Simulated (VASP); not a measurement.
Runs of VASP 6.6.1 on ScBi. The structure is cubic, space group F-43m (No. 216). Conventional cell: a = 6.704 Å, b = 6.704 Å, c = 6.704 Å, α = 90.00°, β = 90.00°, γ = 90.00°. Sc (site symmetry -43m) is surrounded by 4 Bi at 2.90 Å. Bi (site symmetry -43m) has 4 Sc at 2.90 Å as nearest neighbours. The cell was built by a generator and needn't be a form met in nature.

```csv
level,smearing,exchange at q = 0,grid for exact exchange (PRECFOCK),screening parameter,gap on the mesh (eV),pressure (GPa)
HSE06,gaussian 0.01 eV,truncated,Normal,0.2079 1/A,1.98,(a)
PBE,gaussian 0.2 eV,-,-,-,1.35,0.6
PBE,gaussian 0.01 eV,-,-,-,1.35,0.6
PBE,methfessel-paxton 0.5 eV,-,-,-,1.35,0.5
```

Alike in all rows: task single point; potentials or basis VASP PAW PBE potentials, release 64 (Sc_sv, Bi_d); no spin polarisation; cell as given; k mesh 4 × 4 × 4; cutoff (eV) 520.

Fill in the values left out.

(a) 0.0.

Caveats: spin-orbit coupling is left out, which as a rule narrows the gap of such compounds by several tenths of an eV; the PAW data sets were made with another functional, which shifts forces and pressure a little (some runs).

A k mesh can miss the band edges, and the runs leave out spin-orbit coupling on Bi.

Wall time of the runs with 2 atoms in the input: PBE single point (3 runs), 8.3 to 11 s each; HSE06 single point, 13 min. They ran on one MPI rank of Intel Xeon 6975P-C (Granite Rapids). Launch command: `mpirun -np 1 vasp_std > vasp.out`. The times give a sense of scale, and aren't a controlled comparison. The hosts were shared, so the times are rough.
